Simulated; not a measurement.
LaP in the rocksalt structure

Level of theory: DFT, PBE, scalar-relativistic, no spin polarisation; plane waves to 420 eV with PAW datasets, 10×10×10 k-mesh, Gaussian smearing of 0.05 eV; PAW files: the program's generated set soft_2.

```
La P
1.0
     0.00000    3.02653    3.02653
     3.02653    0.00000    3.02653
     3.02653    3.02653    0.00000
La P
1 1
Cartesian
  3.0265 3.0265 3.0265
  0.0000 0.0000 0.0000
```

The start was a prototype's sites filled with these elements; the Crystallography Open Database holds the compound in this structure.

Cell and atoms are those of this level's equilibrium.

The cell has space group Fm-3m (read at 0.01 Å). In it the stress is 0.01, 0.01, 0.01, 0.00, 0.00, 0.00 GPa and the largest force component 0.000 eV/Å. Each change below starts from this cell, without further relaxation. Stress is in GPa, positive in compression, in the order xx, yy, zz, yz, xz, xy; energies are counted from the cell above and are free energies with the smearing's entropy, which match forces and stress in a metal.

Problem. What happens when atom 2 (P) is moved by 0.05 Å along z?

Solution. The energy changes by 2.6 meV per cell, and the force on it along the shift is -0.108 eV/Å (−F/u = 2.16 eV/Å²). Stress: -0.04, -0.04, 0.17, 0.00, 0.00, 0.00.
```tsv
atom	Fx (eV/Å)	Fy	Fz
La1	0.000	0.000	0.108
P2	0.000	0.000	-0.108
```
In a harmonic crystal the energy would rise by −½F·u = ½ × 2.16 × 0.05² eV = 2.7 meV, which matches.

Problem. One atom was moved along a Cartesian axis, and these forces appeared. Which atom, and about how far?
```
atom  Fx (eV/Å)     Fy      Fz
 La1      0.000  0.000  -0.191
  P2      0.000  0.000   0.191
```

Solution. Atom 1 (La) is moved by 0.08 Å along z; the energy changes by 7.1 meV per cell. Moving the other atom the opposite way is the same thing.

Problem. A single strain component, atoms carried along, gave the stress -1.51, -0.26, -0.26, 0.00, 0.00, 0.00. Which component, and about how large?

Solution. An engineering strain of 1 % in xx; the energy changes by 2.7 meV per cell.

Problem. What stress follows from an engineering strain of 1 % in xz, atoms carried along?

Solution. 0.01, 0.01, 0.01, 0.00, -0.34, 0.00 GPa; the energy changes by 0.6 meV per cell.
The change of the stress over the strain gives a clamped-atom stiffness of about 34 GPa for this component.

Problem. All atoms and the cell are disturbed at random:
```
CELL_PARAMETERS angstrom
0.02596 3.05733 3.05046
3.05675 0.05466 3.02177
3.08260 3.05449 0.02881
ATOMIC_POSITIONS crystal
La 0.50232 0.49442 0.50155
P 0.99768 0.00558 0.99845
```
Give the energy change, the stress and the forces.

Solution. 7.8 meV per cell; stress -1.47, -0.31, -0.03, -0.63, -0.04, -0.56 GPa.
| atom | Fx (eV/Å) | Fy | Fz |
| --- | --- | --- | --- |
| La1 | 0.037 | -0.044 | 0.041 |
| P2 | -0.037 | 0.044 | -0.041 |

Problem. All atoms and the cell are disturbed at random:
```
CELL_PARAMETERS angstrom
-0.03877 3.05222 3.05701
3.01611 0.01885 2.99940
3.06910 3.04759 -0.03414
ATOMIC_POSITIONS crystal
La 0.49994 0.50528 0.51118
P 0.00006 0.99472 0.98882
```
Give the energy change, the stress and the forces.

Solution. 27.6 meV per cell; stress -1.52, -1.06, -1.50, -0.30, 0.95, -0.26 GPa. The gap on the mesh goes from zero (metallic) to 0.08 eV (close to the smearing width).
```
atom  Fx (eV/Å)      Fy      Fz
 La1     -0.206  -0.158  -0.054
  P2      0.206   0.158   0.054
```

Spin–orbit coupling, which matters for such heavy elements, is left out.

Cost: 7 timed runs behind this (PBE single point; inputs of 2 atoms) needed 3.6 to 28 s of wall time each (median 8.4 s), on 2 threads of Arm Neoverse N1. Launch command: `dft run input.yaml --threads 2 --pin off --max-ram 3072MiB --backend cpu --events-out ev --progress --plain --runs-dir out`. The hosts were shared, and the program was a development build.
